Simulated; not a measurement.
# SiO2 under strain — ¹⁷O NMR of the central transition

Cell: a COD entry, relaxed with PBE at fixed cell and then changed (z compressed by 2 %, ions relaxed).

```
CELL_PARAMETERS angstrom
7.16000 0.00000 0.00000
0.00000 7.16000 0.00000
0.00000 0.00000 7.01680
ATOMIC_POSITIONS crystal
Si 0.25034 0.29730 0.25007
Si 0.24966 0.70270 0.75007
Si 0.75034 0.20270 0.74993
Si 0.74966 0.79730 0.24993
Si 0.04731 0.99983 0.00037
Si 0.45269 0.00017 0.50037
Si 0.54731 0.50017 0.99963
Si 0.95269 0.49983 0.49963
O 0.18057 0.16945 0.07247
O 0.31943 0.83055 0.57247
O 0.68057 0.33055 0.92753
O 0.81943 0.66945 0.42753
O 0.67974 0.67052 0.07157
O 0.82026 0.32948 0.57157
O 0.17974 0.82948 0.92843
O 0.32026 0.17052 0.42843
O 0.07971 0.57001 0.67769
O 0.57971 0.92999 0.32231
O 0.92029 0.07001 0.82231
O 0.42029 0.42999 0.17769
O 0.58030 0.06970 0.67828
O 0.41970 0.56970 0.82172
O 0.91970 0.93030 0.17828
O 0.08030 0.43030 0.32172
```

Atoms are numbered from 1 in the order listed; like atoms form one site, named after its first atom.

Level of theory: DFT, PBE, plane waves and PAW, scalar-relativistic, 420 eV cutoff, Γ-centred 4×4×4 k-points, Fermi–Dirac smearing 0.02 eV.

¹⁷O has I = 5/2 and Q = -25.58 mb (Pyykkö 2018); at 14.1 T its Larmor frequency is ν₀ = 81.4 MHz. Only the quadrupole interaction is simulated: positions count from each site's isotropic chemical shift, and J coupling is left out, as are shift anisotropy and dipolar coupling, which fast spinning averages.

Problem. Give C_Q, η, the quadrupolar product P_Q = |C_Q|(1 + η²/3)^½, the second-order isotropic shift and the breadth of the pattern (fast magic-angle spinning) for each O site.

Solution. 

```
site                      first shell  C_Q (MHz)     η  P_Q (MHz)  δ_QIS (ppm)  breadth (kHz)
  O9  2 Si at 1.62–1.63 Å, angle 147°      -6.06  0.16       6.08        -33.5           6.11
 O13       2 Si at 1.63 Å, angle 147°      -6.05  0.16       6.08        -33.4           6.10
```

δ_QIS = −(ν_Q²/30ν₀²)[I(I+1) − 3/4](1 + η²/3) × 10⁶ ppm with ν_Q = 3|C_Q|/[2I(2I−1)]; it falls as 1/B₀² in ppm, and the breadth as 1/B₀ in kHz.

At O9 and O13 V_zz runs parallel to the line that joins its two neighbours (within 1°) in each case.

The database positions were far from equilibrium, so the relaxed structure may not be the compound's real one.

The relaxation (13 steps) took 2 min of wall time (7.1 min of CPU time) and 1.4 GiB at its peak, on 4 threads of Intel Xeon 6975P-C (Granite Rapids) (x86_64; 16 cores open to the job, memory cap 8.0 GiB, no GPU), a shared host with a load of 0.5 a core.
